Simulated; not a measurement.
# BCl₃: settings compared

The input file (plane waves):

```yaml
crystal:
  lattice:
    - [5.99147, 0.0, 0.0]
    - [-2.995735, 5.188766, 0.0]
    - [-2.995735, 1.729589, 6.21015]
  atoms:
    - { symbol: Cl, position: [0.40607, 0.24044, 0.25734] }
    - { symbol: Cl, position: [0.75956, 0.90829, 0.25734] }
    - { symbol: Cl, position: [0.09171, 0.59393, 0.25734] }
    - { symbol: Cl, position: [0.59393, 0.75956, 0.74266] }
    - { symbol: Cl, position: [0.24044, 0.09171, 0.74266] }
    - { symbol: Cl, position: [0.90829, 0.40607, 0.74266] }
    - { symbol: B, position: [0.05252, 0.94748, 0.15756] }
    - { symbol: B, position: [0.94748, 0.05252, 0.84244] }
  symmetry: { tolerance: 0.0003 }
kpoints:
  mp_grid: { grid: [4, 4, 4], shift: [0, 0, 0] }
magnetization:
  spin_polarized: false
scf:
  occupations: { method: fermi_dirac }
hamiltonian:
  pseudopotentials: { kind: paw }
  xc: pbesol
basis:
  ecutwfc: 420
output:
  forces: true
  stress: true
  eigenvalues: true
  write_density: true
  write_potential: true
  elf: true
  volumetric_format: npy
```

The command:

```bash
dft run input.yaml --threads 1 --pin off --max-ram 2560MiB --backend cpu --events-out ev --progress --plain --runs-dir out
```

Origin of the cell: a known structure type with other elements, at an estimated volume, so it need not be a known compound.

The smearing width isn't typed, so it takes its default of 0.1 eV.

Output of this run (shortened):

```
Pseudopotentials: kind: paw
Pseudopotential: Cl, paw, valence charge 7, recommended cutoff 420 eV (normal), Cl.paw
Pseudopotential: B, paw, valence charge 3, recommended cutoff 420 eV (normal), B.paw
Functional definition: PBEsol
  exchange = pbesol_x
  correlation = pbesol_c
Crystal: 8 atoms, lattice volume = 193.063 Å³
Basis set: ecut = 420 eV, 3789 PW (Γ), exchange–correlation on 90×90×96 points (8 copies of the dense FFT grid, shifted against one another)
Bands: 32, of which v1, the nominal top of the filled ones, is band 24 counted from 1 (23 counted from 0)
Symmetry: 6 space group operations
Space group: R-3 (ITA 148), of the structure as read, at distance tolerance 1.7e-3 Å
k-points: 14 of 64
[… 4 lines left out …]
Initial density: superposition of atomic densities (neutral atoms: chi_scale 0, normalization atom), corrected by the library's trained network
Functional: x = pbesol(κ = 0.804, μ = 0.123457), c = pbesol(β = 0.046)
SCF iter   1: F=—  HF=-6672.395331 eV  Δρ=1.20e-2  dr2=3.68e-1  defer=8
SCF iter   2: F=—  HF=-6672.319616 eV  Δρ=4.72e-3  dr2=3.00e-2  defer=42
SCF iter   3: F=—  HF=-6672.313406 eV  Δρ=2.42e-3  dr2=1.39e-2  defer=42
SCF iter   4: F=—  HF=-6672.311673 eV  Δρ=1.38e-3  dr2=5.32e-3  defer=42
SCF iter   5: F=—  HF=-6672.310903 eV  Δρ=4.48e-4  dr2=1.29e-4  defer=42
SCF iter   6: F=—  HF=-6672.310993 eV  Δρ=1.89e-4  dr2=2.36e-5  defer=42
SCF iter   7: F=—  HF=-6672.311049 eV  Δρ=5.56e-5  dr2=3.50e-6  defer=42
SCF iter   8: F=—  HF=-6672.311049 eV  Δρ=1.46e-5  dr2=1.87e-7  defer=42
SCF iter   9: F=-6672.311050 eV  HF=-6672.311050 eV  Δρ=2.62e-6  dr2=6.36e-9
SCF 1 converged in 9 iterations: F = -6672.311050 eV  dr2 = 6.36e-9
SCF converged after 9 iterations
Free energy (F): -6672.311050 eV
Harris-Foulkes:  -6672.311050 eV  (|F-HF|=5.47e-9)
Internal energy: -6672.110885 eV  (E = F + TS)
E sigma→0 (E₀):  -6672.210967 eV
Entropy (-TS):   -0.200165 eV (-25.021 meV/atom)
Fermi energy:    0.475352 eV
--- Per-component energies (eV) ---
  E_band       = -215.104192
  E_kinetic    = 1027.067017
  E_local      = -1638.575264  (includes V_loc(G=0)·N_el)
  E_nonlocal   = 195.796916
  E_hartree    = 485.402140
  E_xc         = -684.164143
  E_vxc        = -783.822533  (∫ρ·V_xc dr)
  E_paw        = -3998.941706  (= ΣΔE_a)
  E_vpaw       = 13.624171  (= ΣTr[D̂ρ^β])
  E_aug_tail   = 0.000563  (compensation charges beyond the density's cutoff)
  E_ewald      = -2059.196422
  E_core_change = 0.500015  (= ΣΔE_core)
  E_smearing   = -0.200165  (= −TS)
  Σ components = -6672.311050   (vs F -6672.311050, Δ=0.00e0)
--- Forces (eV/Å), atoms counted from 1 ---
  atom   1  Cl    -1.331242    -2.408532    -0.959570
  atom   2  Cl     2.751471     0.051376    -0.959570
  atom   3  Cl    -1.420229     2.357155    -0.959570
  atom   4  Cl     1.331242     2.408532     0.959570
  atom   5  Cl    -2.751471    -0.051376     0.959570
  atom   6  Cl     1.420229    -2.357155     0.959570
  atom   7  B      0.000000     0.000000     2.520171
  atom   8  B     -0.000000    -0.000000    -2.520171
  max |Σ_I F_I| component: 2.20e-16 eV/Å
--- Stress (GPa, compression-positive) ---
      -12.833645       0.000000      -0.000000
       -0.000000     -12.833645       0.000000
        0.000000       0.000000      -4.285081
  P = ⅓ Tr σ = -9.9841 GPa (-99.841 kbar)
```

The same input was run again with these changes:

1. `scf.mixing.preconditioner` default → kerker; `basis.ecutrho_ratio` default → 8
2. `hamiltonian.xc` pbesol → r2scan
3. `scf.n_extra_bands` default → 2
4. `accuracy` default → medium; `scf.n_extra_bands` default → 8

```csv
run,end,SCF iterations,P (GPa),max force component (eV/Å),moment (μB),ΔE(σ→0) (meV/atom)
base,converged,9,-9.98,2.751,–,0
1,converged,8,-9.98,2.751,–,0.00
2,converged,9,-9.78,2.900,–,–
3,converged,9,-9.98,2.751,–,0.00
4,converged,9,-9.98,2.751,–,0.00
```

Energies are compared only where functional, datasets, charge and starting cell are the same.

Caveats of the base run: no spin, though holes on the anions or broken bonds may carry moments; the k mesh is coarse if the cell is a metal.

Run 2: the cutoff lies below the datasets' advice.

The base run took 6.2 s on 1 thread of Arm Neoverse V2, with other jobs on the host, peak memory 0.41 GiB, from the program's own first density.
